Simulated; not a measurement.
Computed with DFT PBE, scalar-relativistic, plane waves, PAW. Settings: cutoff 420 eV, Γ-centred meshes spaced at most about 0.3 Å⁻¹, and about 0.25 Å⁻¹ or finer for metals (2π included), Gaussian smearing. Cells run with spin keep no moment; the others have no spin polarisation.

These are static total energies at zero pressure.

Two relaxed structures of Ru₂Rh:

A.

```
Ru Rh
1.0
     0.00000    3.54391    3.54391
     3.54391    0.00000    3.54391
     3.54391    3.54391    0.00000
Ru Rh
4 2
Direct
  0.62500 0.62500 0.62500
  0.12500 0.62500 0.62500
  0.62500 0.62500 0.12500
  0.62500 0.12500 0.62500
  0.00000 0.00000 0.00000
  0.25000 0.25000 0.25000
```

B.

```
Ru Rh
1.0
     4.29170    0.00000    0.00000
    -2.14585    3.71672    0.00000
     0.00000    0.00000    2.67756
Ru Rh
2 1
Cartesian
  0.0000 2.4778 1.3388
  2.1459 1.2389 1.3388
  0.0000 0.0000 0.0000
```

**Question.** Which form is favoured at zero pressure, and by what margin per atom?

**Answer.** B is lower, by 0.31 eV/atom. A has the cubic Laves (C15) type, space group Fd-3m (No. 227), 14.8 Å³/atom and no gap on its mesh; B has space group P6/mmm (No. 191), 14.2 Å³/atom and no gap. Counting all near atoms (those within 1.25 times the shortest distance at each site; a plus sign parts nearer from farther groups), A has Ru 6+6, Rh 16 and B has Ru 11, Rh 14. The denser one is the lower, and pressure would at first widen the difference. Even the lower one lies +0.26 eV/atom against the reference forms of the elements (uncorrected), so neither is stable at this level. Both come from invented guesses. The lowest form computed isn't among them: it has Ru and Rh ordered on hcp sites, space group P6_3/mmc (No. 194), 13.9 Å³/atom and lies 264 meV/atom below the best shown.

Cells relaxed within their symmetry can be saddle points. Some types were kept out of the candidates beforehand, so the set may lack a known form.
